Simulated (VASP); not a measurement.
## CdS (FeSe sheet): single point with r2SCAN

Slab: CdS (FeSe sheet), a slab with vacuum.

```
CELL_PARAMETERS angstrom
4.50420 0.00000 0.00000
0.00000 4.50420 0.00000
0.00000 0.00000 18.62510
ATOMIC_POSITIONS crystal
Cd 0.00000 0.00000 0.50000
Cd 0.50000 0.50000 0.50000
S 0.00000 0.50000 0.57047
S 0.50000 0.00000 0.42953
```

```json
{"Program": "VASP 6.6.1", "Task": "single point", "Functional": "r2SCAN", "Potentials or basis": "VASP PAW PBE potentials, release 64 (Cd, S)", "Cutoff": "520 eV", "k mesh": "9 × 9 × 1", "Occupations": "fermi-dirac, width 0.05 eV", "Spin": "no spin polarisation", "Dipole correction": "yes", "Electric field (eV/Å)": "0.2", "Further INCAR settings": "ALGO = Normal; EDIFF = 1e-07; NBANDS = 26; EFIELD = -0.2"}
```

```json
{
 "Largest force": "0.129 eV/Å",
 "Band gap on the k mesh": "2.70 eV, indirect (least direct gap 2.74 eV)"
}
```

Forces on the atoms (eV/Å):
```
Cd   0.000  0.000  0.056
Cd   0.000  0.000  0.056
S    0.000  0.000  0.017
S    0.000  0.000 -0.129
```

Levels at points of the mesh, in eV from the valence-band top:
```csv
k point,band 15,band 16,band 17,band 18,band 19,band 20,band 21,band 22
"(0.00, 0.00, 0.00)",-2.06,-0.23,-0.23,-0.04,2.70,2.90,4.09,6.14
```

It took 6.3 min on 1 thread of Intel(R) Xeon(R) 6975P-C (Granite Rapids), on a shared host, peak memory 0.52 GiB.

Caveat: the PAW data sets were made with another functional, which shifts forces and pressure a little. r2SCAN opens gaps a little over a GGA but as a rule still falls short of measured ones.
